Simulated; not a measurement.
# ScS4: competing structures

Level of theory: DFT PBE, scalar-relativistic, plane waves, PAW. Settings: cutoff 420 eV, Γ-centred meshes spaced at most about 0.3 Å⁻¹, and about 0.25 Å⁻¹ or finer for metals (2π included), Gaussian smearing. No spin polarisation.

Energies over the elements count from the elements' standard structures at the same level, with no fitted energy shifts.

All energies are static (0 K, no zero-point motion). The comparison covers the computed candidates alone. The k mesh leaves some 4 meV/atom of noise in the energy of each metallic cell. Weakly bound directions are ill-defined at this level, which has no dispersion term (P4/nbm, P4_2/mcm, Pmmn, C2/m, P-3m1), and this can change margins and order among such cells. In C2/m, P-3m1 an odd number of electrons in the primitive cell allows no gap without spin; a larger cell or a magnetic state could open one. A magnetic state wasn't ruled out in cells without spin, among them C2/m, P-3m1. The reference form of S is held partly by dispersion forces, which this level lacks.

Invented guesses were relaxed alike, and ends that match in structure were merged. ΔE counts from the first row. Coordination counts S atoms around Sc (those within 1.25 times the shortest such distance or 1.15 times the sum of covalent radii). The ends were matched against large subsets of the Crystallography Open Database and the Materials Project, so a missing match doesn't prove that a structure is unreported.

| # | reached from | type and space group | atoms | Å³/atom | coordination | ΔE (meV/atom) | gap on mesh (eV) | in databases |
| --- | --- | --- | --- | --- | --- | --- | --- | --- |
| 1 | a cell proposed by chemical analogy | P4/nbm (No. 125) | 10 | 22.2 | Sc 8 | 0 | 0.00 | no match |
| 2 | a cell proposed by chemical analogy | P4_2/mcm (No. 132) | 10 | 35.2 | Sc 8 | 6 | 0.00 | no match |
| 3 | TaTe4 type (P4cc), changed on relaxing | P4/mcc (No. 124) | 10 | 20.4 | Sc 8 | 8 | 0.00 | no match |
| 4 | random cell | Pmmn (No. 59) | 10 | 25.7 | Sc 8 | 75 | 0.00 | no match |
| 5 | In4Pb type (C2/m) | C2/m (No. 12) | 5 | 20.7 | Sc 6 | 127 | 0.00 | no match |
| 6 | a cell proposed by chemical analogy | P-3m1 (No. 164) | 5 | 23.6 | Sc 6 | 127 | 0.00 | no match |

The lowest: Space group P4/nbm (No. 125), tetragonal, a = 5.568 Å, c = 7.175 Å. Sc has 8 S at 2.70 Å; around S lie 1 S at 2.06 Å and 2 Sc at 2.70 Å. Its energy over the elements is −0.77 eV/atom. It lies below the elements, which doesn't yet make it stable against other compounds or structures. An observed structure of this formula, if there is one, may be missing.

```cif
data_structure
_symmetry_space_group_name_H-M 'P 1'
_symmetry_Int_Tables_number 1
_cell_length_a 5.5681
_cell_length_b 5.5681
_cell_length_c 7.1749
_cell_angle_alpha 90.000
_cell_angle_beta 90.000
_cell_angle_gamma 90.000
_cell_volume 222.45
loop_
_atom_site_label
_atom_site_type_symbol
_atom_site_fract_x
_atom_site_fract_y
_atom_site_fract_z
_atom_site_occupancy
Sc1 Sc 0.50000 0.50000 0.00000 1
Sc2 Sc 0.00000 0.00000 0.00000 1
S1 S 0.86904 0.36904 0.22091 1
S2 S 0.13096 0.63096 0.22091 1
S3 S 0.86904 0.63096 0.77909 1
S4 S 0.13096 0.36904 0.77909 1
S5 S 0.63096 0.13096 0.77909 1
S6 S 0.36904 0.86904 0.77909 1
S7 S 0.36904 0.13096 0.22091 1
S8 S 0.63096 0.86904 0.22091 1
```

The second: Space group P4_2/mcm (No. 132), tetragonal, a = 7.206 Å, c = 6.782 Å. Sc is surrounded by 8 S at 2.63 Å and 2 Sc at 3.39 Å; S is surrounded by 1 S at 2.07 Å and 2 Sc at 2.63 Å. Counting S atoms around Sc, the first and the second both have Sc 8. The first and the second both hold S–S pairs. Cells relaxed within their symmetry can be saddle points.

```
Sc S
1.0
     7.20561    0.00000    0.00000
     0.00000    7.20561    0.00000
     0.00000    0.00000    6.78236
Sc S
2 8
Cartesian
  0.0000 0.0000 5.0868
  0.0000 0.0000 1.6956
  5.2528 6.7146 0.0000
  6.7146 5.2528 0.0000
  0.4910 5.2528 3.3912
  1.9528 6.7146 3.3912
  6.7146 1.9528 3.3912
  5.2528 0.4910 3.3912
  1.9528 0.4910 0.0000
  0.4910 1.9528 0.0000
```

Some structure types and database cells were kept out of the candidates from the start, so a known form may be missing.
